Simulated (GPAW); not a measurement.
Crystal: VSe.

```
V Se
1.0
     6.63903    0.00000    0.00000
     0.00000    3.31951    0.00000
     0.00000    0.00000    3.31951
V Se
2 2
Direct
  0.00000 0.00000 0.00000
  0.50000 0.00000 0.00000
  0.25000 0.50000 0.50000
  0.75000 0.50000 0.50000
```

The cell comes from a database or a generator and needn't be the stable form of this composition.

Base run:

| Item | Value |
| --- | --- |
| Program | GPAW 26.7.0 |
| Functional | PBE |
| Potentials or basis | GPAW PAW data sets (gpaw-data 1.2.1) |
| Cutoff | 600 eV |
| Basis | pw |
| k mesh | 3 × 6 × 6 |
| Occupations | gaussian, width 0.05 eV |
| Spin | collinear spin, antiferromagnetic start |
| Starting moments | [3.0, -3.0, 0.0, 0.0] μB |
| Hubbard terms | V d U = 4 eV |

Its results: band gap on the k mesh none (metal or under the smearing width); pressure 3.9 GPa; net moment 0.00 μB per cell; site moments V +2.72, -2.72; Se +0.00 μB.

Task: The run is repeated on the same cell with these changes: functional from PBE to r2SCAN. What comes out?

Result: Band gap on the k mesh none (metal or under the smearing width); pressure 4.9 GPa; net moment 0.00 μB per cell; site moments V +2.79, -2.79; Se -0.00 μB.

Caveats: the PAW data sets were made with another functional, which shifts forces and pressure a little (some runs).

Of two timed runs behind this (inputs of 4 atoms), the shorter took 2.1 min of wall time and the longer 4.5 min, on one thread of Intel Xeon Platinum 8488C (Sapphire Rapids) or Intel Xeon at 2.7 GHz. The hosts were shared with other jobs, which can slow a run.
